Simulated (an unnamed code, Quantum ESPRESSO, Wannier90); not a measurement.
# Ballistic channels from Wannier functions: zigzag graphene ribbon, 3 chains, no spin, part 2 of 4

Aim: a Wannier model and the conductance steps that follow from it, for this wire: zigzag graphene ribbon, 3 chains, no spin.

Quantum ESPRESSO 7.5 and Wannier90 3.1.0; plane-wave DFT, PBE, GBRV ultrasoft pseudopotentials.

So far. Step 2 (Self-consistent run): The run needed 17 iterations to bring the estimated error under 1e-07 Ry; the largest force on any atom, held or free, is 1.90 eV/Å.

## (4) Neighbour list from wannier90 -pp

Level of this step: maximally localised Wannier functions and ballistic conductance; plane-wave DFT, PBE, GBRV ultrasoft pseudopotentials (Wannier90).

The .win file sets projections and windows: states in the frozen window are kept exactly, the outer window gives room to disentangle.

The input, wan.win:

```
num_wann = 6
num_bands = 25
num_iter = 200
num_print_cycles = 20
conv_tol = 1e-8
conv_window = 5
guiding_centres = true
dis_num_iter = 1500
dis_conv_tol = 1e-8
dis_win_min = -11.1337
dis_win_max = 9.8663
dis_froz_max = -1.3337
dis_froz_min = -4.1337
search_shells = 120
fermi_energy = -2.1337

transport = true
transport_mode = bulk
one_dim_axis = z
dist_cutoff = 17.12
dist_cutoff_mode = one_dim
tran_win_min = -4.0
tran_win_max = 2.0
tran_energy_step = 0.02

bands_plot = true
bands_num_points = 96
begin kpoint_path
G 0.0 0.0 0.0 Z 0.0 0.0 0.5
end kpoint_path

begin projections
C:py
end projections

begin unit_cell_cart
ang
  15.1500000000 0.0000000000 0.0000000000
  0.0000000000 9.0000000000 0.0000000000
  0.0000000000 0.0000000000 2.4595121467
end unit_cell_cart

begin atoms_frac
  H  -0.2359735970 0.0000000000 0.0000000000
  C  -0.1640264030 0.0000000000 0.0000000000
  C  0.0234323430 0.0000000000 0.0000000000
  C  0.1171617160 0.0000000000 0.0000000000
  C  -0.1171617160 0.0000000000 0.4999999702
  C  -0.0234323430 0.0000000000 0.4999999702
  C  0.1640264030 0.0000000000 0.4999999702
  H  0.2359735970 0.0000000000 0.4999999702
end atoms_frac

mp_grid = 1 1 14
begin kpoints
  0.0 0.0 0.0000000000
  0.0 0.0 0.0714285714
  0.0 0.0 0.1428571429
  0.0 0.0 0.2142857143
  0.0 0.0 0.2857142857
  0.0 0.0 0.3571428571
  0.0 0.0 0.4285714286
  0.0 0.0 0.5000000000
  0.0 0.0 0.5714285714
  0.0 0.0 0.6428571429
  0.0 0.0 0.7142857143
  0.0 0.0 0.7857142857
  0.0 0.0 0.8571428571
  0.0 0.0 0.9285714286
end kpoints
```

On the command line:

```console
$ OMP_NUM_THREADS=1 wannier90.x -pp wan > wan.pp.log
```

Output:

```text
+---------------------------------------------------+
             |                                                   |
             |                   WANNIER90                       |
             |                                                   |
             +---------------------------------------------------+
             |                                                   |
             |        Welcome to the Maximally-Localized         |
             |        Generalized Wannier Functions code         |
             |                             |
             |                                                   |
             |                                                   |
             |  Wannier90 Developer Group:                       |
             |    Giovanni Pizzi    (EPFL)                       |
             |    Valerio Vitale    (Cambridge)                  |
             |    David Vanderbilt  (Rutgers University)         |
             |    Nicola Marzari    (EPFL)                       |
             |    Ivo Souza         (Universidad del Pais Vasco) |
             |    Arash A. Mostofi  (Imperial College London)    |
             |    Jonathan R. Yates (University of Oxford)       |
             |                                                   |
             |  For the full list of Wannier90 3.x authors,      |
             |  please check the code documentation and the      |
             |  README on the GitHub page of the code            |
             |                                                   |
             |                                                   |
             |  Please cite                                      |
             |                                                   |
             |  [ref] "Wannier90 as a community code:            |
             |        new features and applications",            |
             |        G. Pizzi et al., J. Phys. Cond. Matt. 32,  |
             |        165902 (2020).                             |
             |            |
             |                                                   |
             |  in any publications arising from the use of      |
             |  this code. For the method please cite            |
             |                                                   |
             |  [ref] "Maximally Localized Generalised Wannier   |
             |         Functions for Composite Energy Bands"     |
             |         N. Marzari and D. Vanderbilt              |
             |         Phys. Rev. B 56 12847 (1997)              |
             |                                                   |
             |  [ref] "Maximally Localized Wannier Functions     |
             |         for Entangled Energy Bands"               |
             |         I. Souza, N. Marzari and D. Vanderbilt    |
             |         Phys. Rev. B 65 035109 (2001)             |
             |                                                   |
             |                                                   |
             | Copyright (c) 1996-2020                           |
             |        The Wannier90 Developer Group and          |
             |        individual contributors                    |
             |                                                   |
             |      Release: 3.1.0        5th March    2020      |
             |                                                   |
             | This program is free software; you can            |
             | redistribute it and/or modify it under the terms  |
             | of the GNU General Public License as published by |
             | the Free Software Foundation; either version 2 of |
             | the License, or (at your option) any later version|
             |                                                   |
             | This program is distributed in the hope that it   |
             | will be useful, but WITHOUT ANY WARRANTY; without |
             | even the implied warranty of MERCHANTABILITY or   |
             | FITNESS FOR A PARTICULAR PURPOSE. See the GNU     |
             | General Public License for more details.          |
             |                                                   |
             | You should have received a copy of the GNU General|
             | Public License along with this program; if not,   |
             | write to the Free Software Foundation, Inc.,      |
             | 675 Mass Ave, Cambridge, MA 02139, USA.           |
             |                                                   |
             +---------------------------------------------------+
[date or host left out]
             +---------------------------------------------------+

 ******************************************************************************
 * -> Using CODATA 2006 constant values                                       *
 *    (                      *
 * -> Using Bohr value from CODATA                                            *
 ******************************************************************************

 Running in serial (with parallel executable)

                                    ------
                                    SYSTEM
                                    ------

                              Lattice Vectors (Ang)
                    a_1    15.150000   0.000000   0.000000
                    a_2     0.000000   9.000000   0.000000
                    a_3     0.000000   0.000000   2.459512

                   Unit Cell Volume:     335.35448  (Ang^3)

                        Reciprocal-Space Vectors (Ang^-1)
                    b_1     0.414732   0.000000   0.000000
                    b_2     0.000000   0.698132   0.000000
                    b_3     0.000000   0.000000   2.554647

 *----------------------------------------------------------------------------*
 |   Site       Fractional Coordinate          Cartesian Coordinate (Ang)     |
 +----------------------------------------------------------------------------+
 | H    1  -0.23597   0.00000   0.00000   |   -3.57500   0.00000   0.00000    |
 | H    2   0.23597   0.00000   0.50000   |    3.57500   0.00000   1.22976    |
 | C    1  -0.16403   0.00000   0.00000   |   -2.48500   0.00000   0.00000    |
 | C    2   0.02343   0.00000   0.00000   |    0.35500   0.00000   0.00000    |
 | C    3   0.11716   0.00000   0.00000   |    1.77500   0.00000   0.00000    |
 | C    4  -0.11716   0.00000   0.50000   |   -1.77500   0.00000   1.22976    |
 | C    5  -0.02343   0.00000   0.50000   |   -0.35500   0.00000   1.22976    |
[...]
|  Iterations between using guiding centres  :                 1             |
 *----------------------------------------------------------------------------*
 *------------------------------- DISENTANGLE --------------------------------*
 |  Using band disentanglement                :                 T             |
 |  Total number of iterations                :              1500             |
 |  Mixing ratio                              :             0.500             |
 |  Convergence tolerence                     :         1.000E-08             |
 |  Convergence window                        :                 3             |
 *----------------------------------------------------------------------------*
 *-------------------------------- PLOTTING ----------------------------------*
 |  Plotting interpolated bandstructure       :                 T             |
 |   Number of K-path sections                :                 1             |
 |   Divisions along first K-path section     :                96             |
 |   Output format                            :           gnuplot             |
 |   Output mode                              :               s-k             |
 *----------------------------------------------------------------------------*
 |   K-space path sections:                                                   |
 |    From: G       0.000  0.000  0.000     To: Z       0.000  0.000  0.500   |
 *----------------------------------------------------------------------------*
 *------------------------------- TRANSPORT ----------------------------------*
 |  Transport mode                            :              bulk             |
 |   Hamiltonian from external files          :                 F             |
 |   System extended in                       :                 z             |
 |   Centre of the unit cell to which WF are translated (fract. coords):      |
 |                                       0.000000,    0.000000,    0.000000   |
 |  Fermi energy (eV)                         :            -2.134             |
 *----------------------------------------------------------------------------*

 *---------------------------------- K-MESH ----------------------------------*
 +----------------------------------------------------------------------------+
 |                    Distance to Nearest-Neighbour Shells                    |
 |                    ------------------------------------                    |
 |          Shell             Distance (Ang^-1)          Multiplicity         |
 |          -----             -----------------          ------------         |
 |             1                   0.182475                      2            |
 |             2                   0.364950                      2            |
 |             3                   0.414732                      2            |
 |             4                   0.453100                      4            |
 |             5                   0.547424                      2            |
 |             6                   0.552441                      4            |
 |             7                   0.686787                      4            |
 |             8                   0.698132                      2            |
 |             9                   0.721585                      4            |
 |            10                   0.729899                      2            |
 |            11                   0.787767                      4            |
 |            12                   0.812028                      4            |
 |            13                   0.829463                      2            |
 |            14                   0.832278                      8            |
 |            15                   0.839497                      4            |
 |            16                   0.849298                      4            |
[...]
|           113                   1.942210                      8            |
 |           114                   1.948652                      8            |
 |           115                   1.953738                      4            |
 |           116                   1.958636                      8            |
 |           117                   1.967856                      8            |
 |           118                   1.987645                      4            |
 |           119                   1.997272                      8            |
 |           120                   2.004424                      4            |
 +----------------------------------------------------------------------------+
 | The b-vectors are chosen automatically                                     |
 | SVD found small singular value, Rejecting this shell and trying the next   |
 | SVD found small singular value, Rejecting this shell and trying the next   |
 | SVD found small singular value, Rejecting this shell and trying the next   |
 | The following shells are used:   1,  3,  8                                 |
 +----------------------------------------------------------------------------+
 |                        Shell   # Nearest-Neighbours                        |
 |                        -----   --------------------                        |
 |                          1               2                                 |
 |                          3               2                                 |
 |                          8               2                                 |
 +----------------------------------------------------------------------------+
 | Completeness relation is fully satisfied [Eq. (B1), PRB 56, 12847 (1997)]  |
 +----------------------------------------------------------------------------+
 |                  b_k Vectors (Ang^-1) and Weights (Ang^2)                  |
 |                  ----------------------------------------                  |
 |            No.         b_k(x)      b_k(y)      b_k(z)        w_b           |
 |            ---        --------------------------------     --------        |
 |             1         0.000000    0.000000    0.182475    15.016347        |
 |             2         0.000000    0.000000   -0.182475    15.016347        |
 |             3         0.414732    0.000000    0.000000     2.906936        |
 |             4        -0.414732    0.000000    0.000000     2.906936        |
 |             5         0.000000    0.698132    0.000000     1.025877        |
 |             6         0.000000   -0.698132    0.000000     1.025877        |
 +----------------------------------------------------------------------------+
 |                           b_k Directions (Ang^-1)                          |
 |                           -----------------------                          |
 |            No.           x           y           z                         |
 |            ---        --------------------------------                     |
 |             1         0.000000    0.000000    0.182475                     |
 |             2         0.414732    0.000000    0.000000                     |
 |             3         0.000000    0.698132    0.000000                     |
 +----------------------------------------------------------------------------+

 *============================================================================*

 Starting a new Wannier90 calculation ...

 Exiting... wan.nnkp written.
```

Hardware: 1 MPI rank of Arm Neoverse V2, shared host.

## (5) Overlaps and projections

pw2wannier90.x computes the overlaps between neighbouring k-points and the projections.

The input, wan.p2w.in:

```
&inputpp
  prefix = 'nscf'
  outdir = './out'
  seedname = 'wan'
  write_mmn = .true.
  write_amn = .true.
  write_unk = .false.
/
```

On the command line:

```console
$ OMP_NUM_THREADS=1 mpirun -n 2 pw2wannier90.x -in wan.p2w.in > wan.p2w.out
```

Output:

```text
[banner, memory and clock lines left out]
Program PW2WANNIER v.7.5 starts

          URL

     Reading nscf_save data

     ./out/nscf.save/

     IMPORTANT: XC functional enforced from input :
     Exchange-correlation= PBE
                           (   1   4   3   4   0   0   0)
     Any further DFT definition will be discarded
     Please, verify this is what you really want

     negative rho (up, down):  5.057E-04 0.000E+00
     Reading collected, re-writing distributed wavefunctions

      Spin CASE ( default = unpolarized )

  Wannier mode is: standalone

  -----------------
  *** Reading nnkp
  -----------------

  Checking info from wannier.nnkp file

  - Real lattice is ok
  - Reciprocal lattice is ok
  - K-points are ok
  - Number of wannier functions is ok (  6)
  - All guiding functions are given

  Projections:
   -0.164030    0.000000    0.000000  1  3  1    1.000000
    0.023430    0.000000    0.000000  1  3  1    1.000000
    0.117160    0.000000    0.000000  1  3  1    1.000000
   -0.117160    0.000000    0.081172  1  3  1    1.000000
   -0.023430    0.000000    0.081172  1  3  1    1.000000
    0.164030    0.000000    0.081172  1  3  1    1.000000

  Reading data about k-point neighbours

  All neighbours are found

  Opening pp-files

  *** Compute  A projections

  Number of local k points =       14
       1       2       3       4       5       6       7       8       9      10
      11      12      13      14
  AMN calculated

  ---------------
  *** Compute  M
  ---------------

  Number of local k points =       14
       1       2       3       4       5       6       7       8       9      10
      11      12      13      14
  MMN calculated

  *** Orbital terms are not computed

  *** SHC terms are not computed

  ----------------
  *** Write bands
  ----------------

  *** Plot info is not printed

  *** Parity info is not printed

  ------------
  *** Stop pp
  ------------

     Internal routines:
```

[end of part 2 of 4]

[Logs are printed without paths, hosts, clocks, repeated set-up lines and the standing remarks that a program may print on its own settings, such as how far it seeks lower states.]

[Hosts, paths, dates, database ids (printed as entryN), source tags and the programs' standing remarks are cut or masked in the printed files.]

[Maps of the electrostatic potential energy from the unnamed code leave out the sawtooth potential of an applied field or a dipole correction, so their vacuum need not be flat; planar profiles and work functions include it.]
